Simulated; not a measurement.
The elements of this relaxed trial crystal are hidden behind letters.

```
lattice vectors (Å)
   4.9602    0.0000    0.0000
   0.0000    6.1256    0.0000
   0.0000    0.0000    3.6409
fractional positions
X 0.5000 0.0000 0.5000
X 0.0000 0.5000 0.0000
Z 0.1658 0.1069 0.0000
Z 0.8342 0.8931 0.0000
Z 0.6658 0.3931 0.5000
Z 0.3342 0.6069 0.5000
```

Method: DFT PBE, scalar-relativistic, plane waves, PAW. The final run on the 6-atom cell used 420 eV, a Γ-centred 6×6×8 mesh, 0.10 eV smearing and no spin polarisation.

* Space group: Pnnm (No. 58)
* Conventional cell: a = 4.960 Å, b = 6.126 Å, c = 3.641 Å
* Volume per atom: 18.44 Å³
* Density: 3.95 g/cm³
* Formation energy: −0.04 eV/atom
* Gap on the 6×6×8 mesh of the 6-atom cell: 0 eV (a metal)

Energies are uncorrected and count from the elements' standard states at the same level.

Problem. X is a p-block element of period 4 and Z is a p-block element of period 3. Which elements are they?

Solution. X = Ga, Z = P, so the formula is GaP2, here in the marcasite type. Density times volume gives a mean mass of 3.95 × 18.44/1.6605 = 43.9 u per atom, and this set has 43.9 u. Among the elements that the hints allow, noble gases aside, only these give it. Ga has 6 P at 2.54–2.55 Å; around P lie 1 P at 2.10 Å and 3 Ga at 2.54–2.55 Å.

A later test with randomly moved atoms came back to the same energy, though modes that don't fit the test's cell weren't probed.

Run times: of two of the runs behind this (PBE cell relaxation; inputs of 6 atoms), the shorter needed 31 s of wall time and the longer 43 s, on one thread of Intel Xeon 6975P-C (Granite Rapids). Launch command: `dft run input.yaml --threads 1 --pin off --max-ram 2560MiB --backend cpu --events-out ev --progress --plain --runs-dir out`. The hosts were shared, so the times are rough. The program was a development build.
